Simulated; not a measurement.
Below is a relaxed structure of AlIn2Sb3. The cell was found from a structure generator's guess, not taken from experiment.

These are results of DFT PBE, scalar-relativistic, plane waves, PAW, not measurements. Cutoff 420 eV, Γ-centred mesh, Gaussian smearing, no spin polarisation.

```xyz
12
Lattice="4.5782 0.0000 0.0000 -2.2891 3.9648 0.0000 0.0000 0.0000 22.6509" Properties=species:S:1:pos:R:3 pbc="T T T"
Al    0.0000    2.6432   22.5878
Al    0.0000    2.6432   15.1541
In    2.2891    1.3216    3.6734
In    2.2891    1.3216   11.4550
In    2.2891    1.3216   18.8921
In    0.0000    2.6432    7.5610
Sb    2.2891    1.3216    6.5393
Sb    2.2891    1.3216   14.3346
Sb    2.2891    1.3216   21.7692
Sb    0.0000    2.6432    2.6430
Sb    0.0000    2.6432   10.4293
Sb    0.0000    2.6432   17.8595
```

The zero of energy is the elements' standard structures at the same level; no fitted shifts are applied.

**Question.** Find its symmetry and describe it.

**Answer.** P3m1 (No. 156), with Al and In ordered on wurtzite sites. Conventional cell: a = 4.578 Å, c = 22.651 Å. Around Al on its first site lie 4 Sb at 2.71–2.77 Å; Al on its second site is surrounded by 4 Sb at 2.71–2.77 Å; In on its first site has 4 Sb at 2.84–2.87 Å; Sb on its first site has 4 In at 2.83–2.87 Å; 8 more sites not described.

**Question.** What is its formation energy per atom?

**Answer.** −0.12 eV/atom.

**Question.** Is it a metal?

**Answer.** There is no gap on the 12×12×2 mesh, but valence and conduction bands meet within 0.015 eV, so at this level it has a zero gap rather than a metal's Fermi surface.

The last run used a 12×12×2 mesh (in the run's order of axes) for its 12-atom cell and Gaussian smearing of 0.10 eV. Spin–orbit coupling, which can matter for Sb, is left out. The zero gap may come from the functional, which often closes small gaps. A later test with randomly moved atoms came back to the same energy, though modes that don't fit the test's cell weren't probed. Another cell of AlIn2Sb3 relaxed alike, in I-4m2, lies 16 meV/atom lower, so this cell isn't the stable form at this level.

Wall time of the runs, where recorded: PBE single point (12 atoms), 7 s; PBE cell relaxation (2 runs, 6 to 12 atoms), 82 to 84 s each. They ran on 4 threads of Intel Xeon Platinum 8259CL (Skylake/Cascade Lake). Launch command: `dft run input.yaml --threads 4 --pin off --max-ram 8192MiB --backend cpu --events-out ev --progress --plain --runs-dir out`. This isn't a like-for-like benchmark. The hosts were shared, and the program was a development build.
